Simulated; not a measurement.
Method: DFT PBE, scalar-relativistic, plane waves, PAW. Several structures of CuW4 were relaxed, and the powder pattern of one of them was computed from 10° to 70° in 2θ (λ = 1.5406 Å; lines under 1 % are left out).

Cu Kα1 powder pattern (kinematic, no thermal factors).
```json
{"2θ (°)": "11.99", "relative intensity": "4"}
{"2θ (°)": "24.12", "relative intensity": "3"}
{"2θ (°)": "28.25", "relative intensity": "5"}
{"2θ (°)": "33.15", "relative intensity": "8"}
{"2θ (°)": "39.40", "relative intensity": "59"}
{"2θ (°)": "41.42", "relative intensity": "100"}
{"2θ (°)": "46.73", "relative intensity": "2"}
{"2θ (°)": "49.41", "relative intensity": "1"}
{"2θ (°)": "56.95", "relative intensity": "21"}
{"2θ (°)": "62.73", "relative intensity": "1"}
{"2θ (°)": "62.99", "relative intensity": "7"}
{"2θ (°)": "63.63", "relative intensity": "2"}
{"2θ (°)": "64.76", "relative intensity": "1"}
{"2θ (°)": "64.95", "relative intensity": "3"}
{"2θ (°)": "67.50", "relative intensity": "2"}
```

Question: Which structure gives it?
A. Space group I4/mmm (No. 139), tetragonal, a = 3.232 Å, c = 14.744 Å. Around Cu lie 8 W at 2.68 Å, 2 W at 2.86 Å and 4 Cu at 3.23 Å; W on its first site is surrounded by 8 W at 2.71–2.82 Å, 1 Cu at 2.86 Å and 5 W at 3.10–3.23 Å; W on its second site has 4 Cu at 2.68 Å, 5 W at 2.71–2.82 Å and 5 W at 3.10–3.23 Å.
B. Space group Cmme (No. 67), orthorhombic, a = 3.195 Å, b = 4.428 Å, c = 21.847 Å. Cu is surrounded by 2 Cu at 2.48 Å, 2 W at 2.62 Å, 4 Cu at 2.73 Å, 2 Cu at 2.92 Å, 2 W at 3.03 Å and 2 Cu at 3.19 Å; W on its first site has 8 W at 2.73–2.78 Å and 6 W at 3.16–3.19 Å; W on its second site is surrounded by 8 W at 2.73–2.77 Å and 6 W at 3.16–3.19 Å; 2 more sites not described.
C. Space group Fmmm (No. 69), orthorhombic, a = 3.200 Å, b = 4.397 Å, c = 21.956 Å. Around Cu lie 4 W at 2.65 Å, 4 Cu at 2.72 Å, 4 W at 3.05 Å and 2 Cu at 3.20 Å; W on its first site has 2 Cu at 2.65 Å, 6 W at 2.72–2.75 Å, 2 Cu at 3.05 Å and 4 W at 3.14–3.20 Å; W on its second site is surrounded by 8 W at 2.72–2.78 Å and 6 W at 3.14–3.20 Å.

Answer: A. Its strongest line, at 2θ = 41.42°, has d = λ/(2 sin θ) = 2.178 Å and is the (1 0 5) reflection of the conventional I4/mmm cell with a = 3.232 Å, c = 14.744 Å. The others have their strongest lines at 40.4° (B); 40.4° (C).

The cells needn't be stable.
